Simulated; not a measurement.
The elements of this relaxed trial crystal are hidden behind letters.

```
lattice vectors (Å)
   5.0495   -2.4240    0.0000
   5.0495    2.4240    0.0000
  -3.0041    0.0000    4.7282
fractional positions
X 0.0013 0.0013 0.2967
X 0.9987 0.9987 0.7033
Z 0.3772 0.0246 0.0667
Z 0.6228 0.9754 0.9333
Z 0.9754 0.6228 0.9333
Z 0.0246 0.3772 0.0667
Z 0.7666 0.7666 0.6384
Z 0.2334 0.2334 0.3616
Z 0.4693 0.8318 0.3050
Z 0.8318 0.4693 0.3050
Z 0.1682 0.5307 0.6950
Z 0.5307 0.1682 0.6950
```

Level of theory: DFT PBE, scalar-relativistic, plane waves, PAW. Cutoff 420 eV, Γ-centred 8×8×8 mesh (12-atom cell), Gaussian smearing of 0.10 eV, no spin polarisation.

```
Space group                               : C2/m (No. 12)
Conventional cell                         : a = 10.099 Å, b = 4.848 Å, c = 5.602 Å, β = 122.4°
Volume per atom                           : 9.65 Å³
Density                                   : 2.36 g/cm³
Energy over the elements                  : +0.33 eV/atom
Gap on the 8×8×8 mesh of the 12-atom cell : 0 eV (a metal)
```

Energies are uncorrected and count from the elements' standard states at the same level.

Q: X is a p-block element of period 3 and Z is a p-block element of period 2. Which elements are they?

A: X = Si, Z = B, so the formula is SiB5. Density times volume gives a mean mass of 2.36 × 9.65/1.6605 = 13.7 u per atom, and this set has 13.7 u. Among the elements that the hints allow, noble gases aside, only these give it. Around Si lie 5 B at 2.14–2.17 Å and 1 Si at 2.29 Å; around B on a site of symmetry 1 lie 4 B at 1.69–1.80 Å and 1 Si at 2.14 Å; B on a site of symmetry m is surrounded by 6 B at 1.70–1.81 Å and 1 Si at 2.17 Å; 1 more site not described.

A structure relaxed within its symmetry needn't be a true minimum. Another cell of the same search, in C2/m, lies 212 meV/atom lower, so this cell isn't the stable form at this level.

Time and hardware: 3 of the runs behind this (PBE cell relaxation; inputs of 12 atoms) took 2.2 to 4.5 min of wall time each, on one thread of AMD EPYC 7R43 (Zen 3). Launch command: `dft run input.yaml --threads 1 --pin off --max-ram 2560MiB --backend cpu --events-out ev --progress --plain --runs-dir out`. The hosts were shared, and the program was a development build.
